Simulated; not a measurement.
Notes on BaAgBi

```
Ag Bi Ba
1.0
     4.90529    0.00000    0.00000
    -2.45264    4.24811    0.00000
     0.00000    0.00000    9.79605
Ag Bi Ba
2 2 2
Direct
  0.33330 0.66670 0.75000
  0.66660 0.33330 0.25000
  0.33330 0.66670 0.25000
  0.66660 0.33330 0.75000
  0.00000 0.00000 0.00000
  0.00000 0.00000 0.50000
```

Single point with PBE, no spin polarisation. Cutoff 420 eV, PAW datasets, 8×8×4 Γ-centred k mesh, cold filling (width 0.0953 eV).

- Charges: Bader charges in e: Ba +1.27, Ag -0.45, Bi -0.82. In the mean Ba gives up most and Bi takes most.
- Stress: The pressure is 0.9 GPa (compression positive), so with the atoms held at these fractions the cell would first expand. The principal stresses -1.1, 2.0, 2.0 GPa differ, so its shape would change too.
- Electronic structure: It is a metal, with about 0.35 states/eV a cell as the mean within 0.25 eV of the Fermi level.
- Formation energy: -0.67 eV an atom against the elements' usual phases (free molecules for gases, crystals otherwise, with no correction for O₂ or N₂), so it is bound against them; other compounds may still compete. Relaxing would lower it.

Origin: a known structure type with other elements, at an estimated volume, so it need not be a known compound.

Timing: the run behind this (6 atoms in its input) needed 66 s on one thread (processor not recorded). The program was a development build.
